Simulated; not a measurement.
# Bi, settings compared

The input file (plane waves):

```yaml
crystal:
  lattice:
    - [0.0, 2.575767, 2.575767]
    - [2.575767, 0.0, 2.575767]
    - [2.575767, 2.575767, 0.0]
  atoms:
    - { symbol: Bi, position: [0.0, 0.0, 0.0] }
  symmetry: { tolerance: 0.0003 }
kpoints:
  mp_grid: { grid: [6, 6, 6], shift: [0, 0, 0] }
magnetization:
  spin_polarized: false
scf:
  occupations: { method: fermi_dirac, width: 0.1103 }
hamiltonian:
  pseudopotentials: { kind: paw }
  xc: pbe
basis:
  ecutwfc: 420
output:
  forces: true
  stress: true
  eigenvalues: true
```

The command:

```bash
dft run input.yaml --threads 1 --pin off --max-ram 2560MiB --backend cpu --events-out ev --progress --plain --runs-dir out
```

Origin of the cell: a known structure type with other elements, at an estimated volume, so it need not be a known compound.

Output of this run (shortened):

```
SCF iter   1: F=—  HF=-12396.400496 eV  Δρ=1.09e-3  dr2=2.63e-4
SCF iter   2: F=—  HF=-12396.399980 eV  Δρ=5.15e-4  dr2=5.34e-5
SCF iter   3: F=—  HF=-12396.400069 eV  Δρ=2.81e-4  dr2=1.30e-5
SCF iter   4: F=—  HF=-12396.400096 eV  Δρ=6.49e-5  dr2=1.05e-6
SCF iter   5: F=—  HF=-12396.400095 eV  Δρ=2.20e-5  dr2=1.13e-7
SCF iter   6: F=-12396.400095 eV  HF=-12396.400095 eV  Δρ=4.74e-7  dr2=3.82e-11
SCF 1 converged in 6 iterations: F = -12396.400095 eV  dr2 = 3.82e-11
SCF converged after 6 iterations
Free energy (F): -12396.400095 eV
Harris-Foulkes:  -12396.400095 eV  (|F-HF|=7.28e-12)
Internal energy: -12396.370069 eV  (E = F + TS)
E sigma→0 (E₀):  -12396.385082 eV
Entropy (-TS):   -0.030026 eV (-30.026 meV/atom)
Fermi energy:    10.557355 eV
--- Per-component energies (eV) ---
  E_band       = -102.783936
  E_kinetic    = 300.563533
  E_local      = -1468.950495  (includes V_loc(G=0)·N_el)
  E_nonlocal   = 559.958371
  E_hartree    = 467.559012
  E_xc         = -150.737612
  E_vxc        = -143.459999  (∫ρ·V_xc dr)
  E_paw        = -10662.998937  (= ΣΔE_a)
  E_vpaw       = -286.013095  (= ΣTr[D̂ρ^β])
  E_aug_tail   = -0.000439  (compensation charges beyond the density's cutoff)
  E_ewald      = -1441.763502
  E_smearing   = -0.030026  (= −TS)
  Σ components = -12396.400095   (vs F -12396.400095, Δ=0.00e0)
--- Forces (eV/Å), atoms counted from 1 ---
  atom   1  Bi    -0.000000     0.000000    -0.000000
  max |Σ_I F_I| component: 0.0 eV/Å
--- Stress (GPa, compression-positive) ---
       -3.560249      -0.000000       0.000000
       -0.000000      -3.560249       0.000000
        0.000000       0.000000      -3.560249
  P = ⅓ Tr σ = -3.5602 GPa (-35.602 kbar)
```

The same input was run again with these changes:

1. `magnetization` { spin_polarized: false } → { spin_polarized: true } (starts: flip); `scf.mixing.preconditioner` default → resta; typed moments: none
2. `hamiltonian.xc` pbe → r2scan; `accuracy` default → medium; `scf.lower_state_search` default → light
3. `scf.mixing.preconditioner` default → none
4. `crystal.lattice` scaled; `scf.max_iter` default → 75

```
 run        end  SCF iterations  P (GPa)  max force component (eV/Å)  moment (μB)  ΔE(σ→0) (meV/atom)
base  converged               6    -3.56                       0.000            –                   0
   1  converged               7    -3.56                       0.000         0.00                0.00
   2  converged               6    -4.28                       0.000            –                   –
   3  converged               6    -3.56                       0.000            –                0.00
   4  converged               6    -0.15                       0.000            –                   –
```

Energies are compared only where functional, datasets, charge and starting cell are the same.

Not properties of the system: run 4 (a lattice typed in bohr).

Caveats of the base run: no moments, though an odd count or open d shells may carry them; no spin-orbit coupling, though heavy elements are present; the k mesh is coarse if the cell is a metal.

Run 1: spin is on but no moment was typed.
Run 2: the cutoff lies below the datasets' advice.

Time of the base run: 0.58 s on 1 thread of Intel(R) Xeon(R) Platinum 8375C CPU @ 2.90GHz (Ice Lake), on a shared host, peak memory 0.32 GiB, from the program's own first density.
